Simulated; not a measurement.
## BAs: sound and stiffness along [100], [110] and [111]

Computed with an electronic-structure code, DFT PBE0, scalar-relativistic, plane waves, PAW. Plane waves to 420 eV; Γ-centred k mesh 6×6×6; fixed occupations. No spin polarisation.

The cell is fixed (symmetry leaves no force on the atoms) and stands under 0.0 GPa:
```xyz
2
Lattice="0.0000 2.3855 2.3855 2.3855 0.0000 2.3855 2.3855 2.3855 0.0000" Properties=species:S:1:pos:R:3 pbc="T T T"
B     0.0000    0.0000    0.0000
As    1.1927    1.1927    1.1927
```

The cell is the ideal cubic zincblende prototype.

With ions relaxed, on the cubic axes: C11 = 296.4, C12 = 71.7, C44 = 160.4 GPa. The density is 5.244 g/cm³.

Task: Is the crystal stable against strain, and how anisotropic is it?

Result: Born's conditions hold: C11 + 2C12 = 439.9, C11 − C12 = 224.7 and C44 = 160.4 GPa are all positive. B = (C11 + 2C12)/3 = 146.6 GPa. The two shear moduli are C44 and C′ = (C11 − C12)/2 = 112.4 GPa, so Zener's ratio is A = C44/C′ = 1.43: the tetragonal shear C′ is the soft one, as in many fcc and bcc metals and zincblende crystals. The Cauchy pressure C12 − C44 is -88.7 GPa; it would vanish for pair forces between atoms on inversion centres at zero pressure, and a negative value is usual with directional bonding, though many-body forces give one in some ionic oxides too.

Task: Give the sound speeds along the three symmetry directions.

Result: The Christoffel equation gives ρv² for each branch:
```
direction branch                    ρv²    GPa v (m/s)
    [100]              L                    C11  296.4     7519
    [100]         T (×2) C44  160.4     5532
    [110]              L   (C11 + C12 + 2C44)/2  344.5     8106
    [110]   T, u ∥ [001]                    C44  160.4     5532
    [110]  T, u ∥ [1-10]          (C11 − C12)/2  112.4     4629
    [111]              L  (C11 + 2C12 + 4C44)/3  360.6     8292
    [111]         T (×2) (C11 − C12 + C44)/3  128.4     4948
```

In a piezoelectric crystal some branches stiffen further, which is left out.

Task: How does Young's modulus depend on direction?

Result: Inverting gives S11 = 3.725, S12 = -0.726, S44 = 6.232 TPa⁻¹. Along a unit vector (l, m, n), 1/E = S11 − 2(S11 − S12 − S44/2)(l²m² + m²n² + n²l²), where the last bracket is 0, 1/4 and 1/3 for [100], [110] and [111]: E = 268, 327 and 353 GPa. With A > 1 the body diagonal is stiffest. For a film on (001), the biaxial modulus is C11 + C12 − 2C12²/C11 = 333 GPa and the normal strain is −2C12/C11 = -0.48 times the in-plane one.

Cost: 2 runs of about 12 core-minutes in all, on Intel Xeon 6975P-C (Granite Rapids) (shared hosts).